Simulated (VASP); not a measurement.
# Sc: energy along a vibration (SMASS = -2)

Sc, Cmcm (no. 63), 2 atoms in the cell. PBEsol, energy along a line of displacements; PAW potentials Sc_sv (PBE set).

Mode: transverse mode at X; Step along the mode (Å): 0.01.

## Input

INCAR:
```
GGA = PS ; PREC = Accurate
ENCUT = 340 ; EDIFF = 1E-8
ALGO = Normal ; LREAL = False
LASPH = True ; ISMEAR = 1
SIGMA = 0.1 ; ISYM = 0
LWAVE = False ; LCHARG = False
IBRION = 0 ; SMASS = -2
POTIM = 1 ; NSW = 9
NELMIN = 4 ; KPAR = 2
```

KPOINTS:
```
Automatic mesh
0
Gamma
  12 12 9
  0 0 0
```

POSCAR:
```
Sc
1.0
    2.2600000000      2.2600000000      0.0000000000
   -2.2600000000      2.2600000000      0.0000000000
    0.0000000000      0.0000000000      4.5200000000
Sc
2
Direct
   -0.0044247788      0.0044247788      0.0000000000
    0.5044247788      0.4955752212      0.5000000000

    0.0050000000   0.0000000000   0.0000000000
   -0.0050000000   0.0000000000   0.0000000000
```

Commands:
```
cat potpaw_PBE.64/Sc_sv/POTCAR > POTCAR
mpirun -np 2 vasp_std > vasp.out
```

## Result

- Harmonic frequency (THz, negative if unstable): 6.24
- Force constant (eV/Å²): 3.58
- Cubic term (eV/Å³): 0.0
- Quartic term (eV/Å⁴): -1

Energy along the mode:

| Displacement (Å) | Energy (meV) |
|---|---|
| -0.040 | 2.862 |
| -0.030 | 1.611 |
| -0.020 | 0.716 |
| -0.010 | 0.179 |
| 0.000 | 0.000 |
| 0.010 | 0.179 |
| 0.020 | 0.716 |
| 0.030 | 1.611 |
| 0.040 | 2.862 |

OSZICAR:
```
N       E                     dE             d eps       ncg     rms          rms(c)
DAV:   1     0.237701428100E+03    0.23770E+03   -0.88320E+03 20156   0.114E+03
DAV:   2    -0.313835751412E+01   -0.24084E+03   -0.23834E+03 25303   0.609E+02
DAV:   3    -0.143714311766E+02   -0.11233E+02   -0.10887E+02 31806   0.127E+02
DAV:   4    -0.145364152744E+02   -0.16498E+00   -0.16250E+00 29439   0.155E+01
DAV:   5    -0.145397635404E+02   -0.33483E-02   -0.33464E-02 32640   0.195E+00    0.832E+00
DAV:   6    -0.132822256240E+02    0.12575E+01   -0.27399E+00 24575   0.221E+01    0.249E+00
DAV:   7    -0.131240287078E+02    0.15820E+00   -0.64015E-01 25233   0.966E+00    0.756E-01
DAV:   8    -0.131134958595E+02    0.10533E-01   -0.24869E-02 26969   0.233E+00    0.229E-01
DAV:   9    -0.131125387571E+02    0.95710E-03   -0.49555E-03 26903   0.906E-01    0.215E-02
DAV:  10    -0.131125467288E+02   -0.79718E-05   -0.69405E-05 31879   0.127E-01    0.304E-03
DAV:  11    -0.131125474881E+02   -0.75932E-06   -0.80534E-07 30368   0.131E-02    0.208E-03
DAV:  12    -0.131125475365E+02   -0.48397E-07   -0.24623E-07 31547   0.818E-03    0.720E-04
[... left out ...]
      7 T=   901. E= -.12998210E+02 F= -.13114694E+02 E0= -.13115336E+02  EK= 0.11648E+00 SP= 0.00E+00 SK= 0.00E+00
      8 T=   901. E= -.12997315E+02 F= -.13113799E+02 E0= -.13114446E+02  EK= 0.11648E+00 SP= 0.00E+00 SK= 0.00E+00
[... last step whole ...]
       N       E                     dE             d eps       ncg     rms          rms(c)
DAV:   1    -0.131125439255E+02    0.12551E-02   -0.98201E-04 24885   0.317E+00    0.206E-04
DAV:   2    -0.131125475381E+02   -0.36126E-05   -0.36270E-05 26324   0.246E-02    0.167E-04
DAV:   3    -0.131125475932E+02   -0.55062E-07   -0.55952E-07 22666   0.553E-03    0.943E-05
DAV:   4    -0.131125475928E+02    0.38244E-09   -0.37400E-09 17091   0.610E-04
      9 T=   901. E= -.12996064E+02 F= -.13112548E+02 E0= -.13113200E+02  EK= 0.11648E+00 SP= 0.00E+00 SK= 0.00E+00
```

Limits: NELMIN = 4 forces that many electronic steps, so a loose EDIFF looks better here than it is.

VASP 6.6.1 took 346 s on 2 cores (Intel Xeon Platinum 8124M @ 3.00GHz (Skylake/Cascade Lake)), a shared host.
